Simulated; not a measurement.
input.yaml

```yaml
crystal:
  lattice:
    - [14.0, 0.0, 0.0]
    - [0.0, 14.4, 0.0]
    - [0.0, 0.0, 14.8]
  atoms:
    - { symbol: Rh, position: [0.5, 0.5, 0.5], spin: 1.0 }
  symmetry: { detect: false, time_reversal: true }
hamiltonian:
  xc: lda
  pseudopotentials:
    kind: paw
    paw:
      Rh: "pseudopotentials/Rh.paw"
basis:
  ecutwfc: 420
  fft_grid_basis: typed
kpoints:
  mp_grid: { grid: [1, 1, 1], shift: [0, 0, 0] }
magnetization:
  spin_polarized: true
scf:
  occupations: { method: fermi_dirac, width: 0.01 }
```

and its output:

```
Warning: the record states the generating functional pbe (its physics header spells it `PBE`), which answers neither for hamiltonian.xc's functional nor for the lda family's — results may be inconsistent (PPs are generated against a specific XC)
Engine: dft, aarch64-unknown-linux-gnu
Pseudopotentials: kind: paw
Pseudopotential: Rh, paw, valence charge 17, recommended cutoff 420 eV (normal) 
Functional definition: SPW92
  exchange = slater_x
  correlation = pw_c
Crystal: 1 atoms, lattice volume = 2983.680 Å³
Basis set: ecut = 420 eV, 58327 PW (Γ)
Bands: 13, of which v1, the nominal top of the filled ones, is band 9 counted from 1 (8 counted from 0)
Symmetry: 1 space group operations
k-points: 1
Non-local potential: Rh, projectors of the file, l = 0: 3, l = 1: 2, l = 2: 2, l = 3: 1
PAW form: soft (Blöchl's): semilocal exchange-correlation on the pseudo side does not see the compensation charge
PAW frozen core: Rh, regenerated for the run's functional, and the local potential with it (the file was generated under x = pbe(κ = 0.804, μ = 0.2195149727645171), c = pbe(β = 0.06672455060314922))
PAW one-centre angular grid: Rh, 590 points (default); XC on 64 Gauss nodes
Initial density: superposition of atomic densities (neutral atoms: chi_scale 0, normalization atom)
Starting moments: Σ|m| = 1 μB on 1 of 1 site
Initial wavefunctions: pseudopotential atomic-orbital guess
Functional: x = slater, c = lda
SCF iter   1: F=—  HF=-6270.631201 eV  |F-HF|=—  |Δ(HF+E_count)|=         —  Δρ=3.84e-3 (↑3.84e-3 ↓1.02e-3)  dr2=7.00e-1  dr2_m=1.21e-1  M=1.860 μB ∫|m|=1.864 μB  β_m=0.30  ethr=3.10e-3  ⟨swp⟩=5.0  Hψ=162  notcnv=0
Mixer restart at iter 1: flushing history
SCF iter   2: F=—  HF=-6270.895126 eV  |F-HF|=—  |Δ(HF+E_count)|=   2.64e-1  Δρ=2.02e-3 (↑2.02e-3 ↓1.52e-3)  dr2=5.21e-2  dr2_m=8.20e-2  M=2.021 μB ∫|m|=2.025 μB  β_m=0.37  ethr=3.10e-3  ⟨swp⟩=2.0  Hψ=53  notcnv=0
spin=Collinear: Resta preconditioning applied to the charge; magnetization (m = ρ↑ − ρ↓) channel mixes plain (no charge-response kernel on spin).
SCF iter   3: F=—  HF=-6270.966400 eV  |F-HF|=—  |Δ(HF+E_count)|=   7.13e-2  Δρ=9.65e-4 (↑9.65e-4 ↓6.21e-4)  dr2=2.00e-2  dr2_m=1.64e-2  M=1.980 μB ∫|m|=1.983 μB  β_m=0.49  ethr=3.06e-4  ⟨swp⟩=4.0  Hψ=50  notcnv=0
SCF iter   4: F=—  HF=-6270.993165 eV  |F-HF|=—  |Δ(HF+E_count)|=   2.68e-2  Δρ=1.31e-4 (↑1.31e-4 ↓7.75e-5)  dr2=7.11e-4  dr2_m=2.20e-4  M=1.940 μB ∫|m|=1.943 μB  β_m=0.74  ethr=1.18e-4  ⟨swp⟩=3.0  Hψ=50  notcnv=0
SCF iter   5: F=—  HF=-6270.993192 eV  |F-HF|=—  |Δ(HF+E_count)|=   2.72e-5  Δρ=2.25e-4 (↑4.27e-5 ↓2.25e-4)  dr2=4.66e-4  dr2_m=3.29e-4  M=1.916 μB ∫|m|=1.919 μB  β_m=0.75  ethr=4.18e-6  ⟨swp⟩=3.0  Hψ=55  notcnv=0
SCF iter   6: F=—  HF=-6270.993788 eV  |F-HF|=—  |Δ(HF+E_count)|=         —  Δρ=1.41e-3 (↑2.02e-5 ↓1.41e-3)  dr2=9.28e-3  dr2_m=1.36e-2  M=1.918 μB ∫|m|=1.924 μB  β_m=0.75  ethr=2.74e-6  ⟨swp⟩=1.0  Hψ=26  notcnv=0
Mixer restart at iter 6: flushing history
...
SCF iter  10: F=-6271.066154 eV  HF=-6271.066154 eV  |F-HF|=2.37e-9  |Δ(HF+E_count)|=  8.19e-12  Δρ=4.34e-7 (↑3.04e-7 ↓4.34e-7)  dr2=4.15e-9  dr2_m=1.93e-9  M=2.407 μB ∫|m|=2.449 μB  ethr=2.44e-11  ⟨swp⟩=1.0  Hψ=81  notcnv=0
SCF 2 converged in 10 iterations: F = -6271.066154 eV  dr2 = 4.15e-9
Following a flipped spin beside the converged state, stage 2: an SCF sets out from the point that it leads to. Its free energy F lies at F - F(close) = +8.739e-2 eV
SCF iter   1: F=—  HF=-6271.110950 eV  |F-HF|=—  |Δ(HF+E_count)|=         —  Δρ=2.56e-3 (↑1.37e-3 ↓2.56e-3)  dr2=4.92e-1  dr2_m=2.68e-2  M=2.342 μB ∫|m|=2.379 μB  ethr=5.88e-6  ⟨swp⟩=4.0  Hψ=303  notcnv=0
spin=Collinear: Resta preconditioning applied to the charge; magnetization (m = ρ↑ − ρ↓) channel mixes plain (no charge-response kernel on spin).
SCF iter   2: F=—  HF=-6271.047753 eV  |F-HF|=—  |Δ(HF+E_count)|=   6.32e-2  Δρ=2.19e-3 (↑9.62e-4 ↓2.19e-3)  dr2=3.03e-1  dr2_m=2.13e-2  M=1.171 μB ∫|m|=1.200 μB  ethr=5.88e-6  ⟨swp⟩=4.0  Hψ=252  notcnv=0
SCF iter   3: F=—  HF=-6271.065742 eV  |F-HF|=—  |Δ(HF+E_count)|=   1.80e-2  Δρ=9.97e-4 (↑3.31e-4 ↓9.97e-4)  dr2=2.12e-2  dr2_m=9.16e-3  M=2.449 μB ∫|m|=2.491 μB  ethr=5.88e-6  ⟨swp⟩=3.0  Hψ=189  notcnv=0
SCF iter   4: F=—  HF=-6271.065869 eV  |F-HF|=—  |Δ(HF+E_count)|=   1.27e-4  Δρ=5.78e-4 (↑1.65e-4 ↓5.78e-4)  dr2=4.56e-3  dr2_m=3.06e-3  M=2.405 μB ∫|m|=2.447 μB  ethr=5.88e-6  ⟨swp⟩=3.0  Hψ=164  notcnv=0
SCF iter   5: F=—  HF=-6271.066151 eV  |F-HF|=—  |Δ(HF+E_count)|=   2.82e-4  Δρ=2.62e-5 (↑7.63e-6 ↓2.62e-5)  dr2=1.09e-5  dr2_m=5.11e-6  M=2.398 μB ∫|m|=2.441 μB  ethr=5.88e-6  ⟨swp⟩=3.5  Hψ=158  notcnv=0
SCF iter   6: F=—  HF=-6271.066154 eV  |F-HF|=—  |Δ(HF+E_count)|=   2.78e-6  Δρ=1.28e-6 (↑7.53e-7 ↓1.28e-6)  dr2=3.54e-8  dr2_m=8.10e-9  M=2.406 μB ∫|m|=2.448 μB  ethr=5.88e-10  ⟨swp⟩=3.0  Hψ=92  notcnv=0
SCF iter   7: F=-6271.066154 eV  HF=-6271.066154 eV  |F-HF|=5.80e-10  |Δ(HF+E_count)|=   2.14e-8  Δρ=2.19e-7 (↑1.91e-7 ↓2.19e-7)  dr2=1.06e-9  dr2_m=5.95e-10  M=2.406 μB ∫|m|=2.448 μB  ethr=2.08e-10  ⟨swp⟩=1.0  Hψ=74  notcnv=0
SCF iter   8: F=-6271.066154 eV  HF=-6271.066154 eV  |F-HF|=5.87e-10  |Δ(HF+E_count)|=  1.64e-11  Δρ=2.19e-7 (↑1.92e-7 ↓2.19e-7)  dr2=1.07e-9  dr2_m=6.01e-10  M=2.406 μB ∫|m|=2.448 μB  ethr=6.23e-12  ⟨swp⟩=1.0  Hψ=91  notcnv=0
SCF 3 converged in 8 iterations: F = -6271.066154 eV  dr2 = 1.07e-9
at 1 of the mixer's solves, the last at iteration 21, it left a direction of its history that read negative out of its fit and stepped the other way along it
SCF converged after 51 iterations
Stability not told: the SCF's own minimisation came to no verdict on its close, and a probe of this close gave no reading; the lowest value that the minimisation read is 5.2e-4 (residual 3.8e-5): no lower mode is shown, and none is ruled out
Magnetization: 2.4063 μB (9.7031 up, 7.2969 down)
Absolute magnetization: 2.4402 μB (∫|ρ↑−ρ↓|, with the PAW one-centre terms)
Spin contamination: 0.0005 ħ² per cell (⟨S²⟩ above its minimum at these occupations)
Per-site moments (μB) at R_I (Å): [(2.406222508692915, 5.775)]
Free energy (F): -6271.066154 eV
Harris-Foulkes:  -6271.066154 eV  (|F-HF|=2.73e-12)
Internal energy: -6271.051672 eV  (E = F + TS)
E sigma→0 (E₀):  -6271.058913 eV
Entropy (-TS):   -0.014482 eV (-14.482 meV/atom)
Fermi energy:    -4.477126 eV
--- Per-component energies (eV) ---
  E_band       = -506.090144
  E_kinetic    = 573.670262
  E_local      = -5349.047415  (includes V_loc(G=0)·N_el)
  E_nonlocal   = 371.608418
  E_hartree    = 2223.940328
  E_xc         = -213.129399
  E_vxc        = -268.442625  (∫ρ·V_xc dr)
  E_paw        = -3468.953922  (= ΣΔE_a)
  E_vpaw       = -281.760309  (= ΣTr[D̂ρ^β])
  E_aug_tail   = 0.000788  (compensation charges beyond the density's cutoff)
  E_ewald      = -409.763215
  E_core_change = 0.622482  (= ΣΔE_core)
  E_smearing   = -0.014482  (= −TS)
  E_closure    = 0.000000  (closes the sum)
  Σ components = -6271.066154   (vs F -6271.066154, Δ=0.00e0)
--- Band table (eV) ---
  k-point 0 ↑: bands = ["-81.8617", "-49.9057", "-49.9057", "-49.9057", "-6.0698", "-6.0697", "-5.5236", "-5.5236", "-5.5236", "-4.4857", "-0.8563", "-0.8550", "-0.8534"]
  k-point 0 ↓: bands = ["-80.8133", "-48.8052", "-48.8052", "-48.8052", "-4.6980", "-4.6980", "-4.6980", "-4.4597", "-4.4597", "-3.6667", "-0.4054", "-0.4023", "-0.3984"]
```

Command:

```sh
dft run input.yaml --threads 4 --pin off --max-ram 8192MiB --backend cpu --events-out ev --progress --plain --runs-dir out
```

On 4 threads of Arm Neoverse V1 (shared host) this took about 69 s of wall time and 260 s of CPU time, with 1.5 GiB at the peak.
